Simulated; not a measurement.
The cell below belongs to a search over invented structures; it isn't taken from experiment.

Input and command of a plane-wave DFT calculation:

```yaml
crystal:
  lattice:
    - [3.8182104086, 0.0, 0.0]
    - [-1.9091052043, 3.3066672109, 0.0]
    - [0.0, 0.0, 8.316366463]
  atoms:
    - { symbol: Cs, position: [0.0, 0.0, 0.6398597148] }
    - { symbol: Sc, position: [0.3333333333, 0.6666666667, 0.0698961431], spin: 0.59 }
    - { symbol: Br, position: [0.6666666667, 0.3333333333, 0.2902431321] }
basis:
  ecutwfc: 420
kpoints:
  mp_grid: { grid: [12, 12, 6] }
hamiltonian:
  xc: pbe
scf:
  occupations: { method: gaussian, width: 0.1 }
output:
  forces: true
  stress: true
  eigenvalues: true
  populations: true
magnetization:
  spin_polarized: true
relax:
  adjacent_minimum: "off"
  f_tol: 0.01
  max_steps: 80
  cell: { stress_tol: 0.05 }
```

```bash
dft run input.yaml --threads 1 --pin off --max-ram 2560MiB --backend cpu --events-out ev --progress --plain --runs-dir out
```

Processor: Intel(R) Xeon(R) 6975P-C (Granite Rapids), 1 thread, on a host shared with other jobs.

Q: Estimate time, memory and problem size.

A: About 120 s, peak memory 0.71 GiB. It solves 18 bands at 100 k points (after reduction by symmetry) with about 2055 plane waves (on the last cell), in 44 SCF iterations over 4 ionic steps.
